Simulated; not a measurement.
Theory: DFT PBE, scalar-relativistic, plane waves, PAW. All cells share a 420 eV cutoff and Γ-centred k meshes spaced at most about 0.3 Å⁻¹ (about 0.25 or finer for metals, 2π included). No spin polarisation.

Each guess is relaxed in cell and atoms at zero pressure, on a coarse mesh first where it starts far from rest and then on a converged one. The steps can't lower the symmetry of the start, but it can rise. Energies are static (0 K, no zero-point motion).

Two unrelaxed guesses for SiSnTeSe3:

A.

```
CELL_PARAMETERS angstrom
6.39821 0.00000 0.00000
-3.19911 5.54101 0.00000
0.00000 0.00000 4.45581
ATOMIC_POSITIONS crystal
Si 0.00000 0.00000 0.00000
Sn 0.33333 0.66667 0.50000
Te 0.00000 0.00000 0.50000
Se 0.54636 0.45364 0.50000
Se 0.54636 0.09272 0.50000
Se 0.90728 0.45364 0.50000
```

B.

```
CELL_PARAMETERS angstrom
4.89806 0.00000 0.00000
0.00000 4.89806 0.00000
0.00000 0.00000 7.15474
ATOMIC_POSITIONS crystal
Si 0.00000 0.00000 0.00000
Sn 0.50000 0.50000 0.00000
Te 0.50000 0.50000 0.50000
Se 0.00000 0.50000 0.50000
Se 0.50000 0.00000 0.50000
Se 0.00000 0.00000 0.50000
```

**Question.** Which guess leads to the lower structure, and by how much?

**Answer.** B ends lower, by 49 meV/atom. A: P-6m2 at 26.3 Å³/atom → P-6m2 at 40.4 Å³/atom; B: P4/mmm at 28.6 Å³/atom → P4/mmm at 30.0 Å³/atom. The shortest distance is 2.54 Å (Sn–Se) in the end of A and 2.77 Å (Te–Se and Se–Se) in the end of B. End of A. Conventional cell: a = 7.292 Å, c = 5.261 Å. Around Si lie 2 Te at 2.63 Å; Sn is surrounded by 3 Se at 2.54 Å; Te has 2 Si at 2.63 Å; around Se lie 1 Sn at 2.54 Å and 2 Se at 2.89 Å. End of B. Conventional cell: a = 5.546 Å, c = 5.855 Å. Si is surrounded by 2 Se at 2.93 Å; around Sn lie 2 Te at 2.93 Å; Te has 4 Se at 2.77 Å and 2 Sn at 2.93 Å; around Se on a site of symmetry mmm lie 2 Se at 2.77 Å and 2 Te at 2.77 Å; 1 more site not described.

Ends held by symmetry can be saddle points. Neither end is the lowest form computed: that has space group P3m1 (No. 156) and lies 0.39 eV/atom below the better end. Even the lowest of the cells shown lies +0.57 eV/atom against the elements. No dispersion correction is applied, so the spacing and binding between layers, chains or molecules are poorly described (P-6m2), and this can change margins and order among such cells. Spin–orbit coupling, which can matter for Te, is left out. Some candidate types were left out of the draw beforehand, so a known form may be missing.
